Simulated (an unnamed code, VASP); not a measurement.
## H15NO6 in VASP and in the unnamed code

```
O H N
1.0
     6.02765    0.00000    0.00000
     0.00000    6.02765    0.00000
     0.00000    0.00000    6.02765
O H N
6 15 1
Direct
  0.12219 0.07694 0.19042
  0.41097 0.27220 0.48522
  0.63235 0.80735 0.08204
  0.85386 0.99168 0.71617
  0.79676 0.37510 0.27828
  0.22913 0.79550 0.53251
  0.98663 0.16670 0.19631
  0.10010 0.95709 0.08308
  0.31304 0.20338 0.37563
  0.42398 0.16112 0.60003
  0.59006 0.93451 0.17000
  0.70803 0.87134 0.95341
  0.85305 0.11978 0.61998
  0.98104 0.90431 0.66642
  0.77895 0.52240 0.21646
  0.65529 0.34296 0.35268
  0.19140 0.86120 0.38987
  0.30045 0.65453 0.50100
  0.33120 0.65647 0.96893
  0.14960 0.50234 0.09594
  0.10849 0.57185 0.83996
  0.16521 0.63010 0.98769
```

Alike in both runs: functional r2SCAN; k mesh 1 × 1 × 1; occupations fermi-dirac, width 0.02 eV; no spin polarisation.

The unnamed code relaxed the structure, and its values are those at the end. VASP's run is a single point on that final structure, the one shown.

|  | VASP | unnamed code |
| --- | --- | --- |
| version | VASP 6.6.1 | unnamed code |
| potentials or method | VASP PAW PBE potentials, release 64 (O, H, N) | scalar-relativistic, plane waves, PAW |
| plane-wave cutoff (eV) | 520 | 500 |
| valence electrons in the cell | 56 | 56 |

The unnamed code gave:

```
rms of the force components (eV/Å) : 0.108
```

Problem. Estimate VASP's values.

Solution. rms of the force components (eV/Å): 0.085.

With one functional, cell and mesh, what is left measures potentials, basis and numerics.

Caveats: the PAW data sets were made with another functional, which shifts forces and pressure a little (VASP). r2SCAN opens gaps a little over a GGA but as a rule still falls short of measured ones.

How long it took:

- unnamed code: 93 s of wall time on 1 thread of an Intel Xeon Platinum 8488C (Sapphire Rapids), started by `dft run input.yaml --threads 1 --pin off --max-ram 3072MiB --backend cpu --events-out ev --progress --plain --runs-dir out`.

Each time is that of a single run on a host shared with other jobs, which can slow it. The unnamed code's time covers its whole relaxation, of 15 steps. The unnamed code was a development build. These times show the scale of the cost.
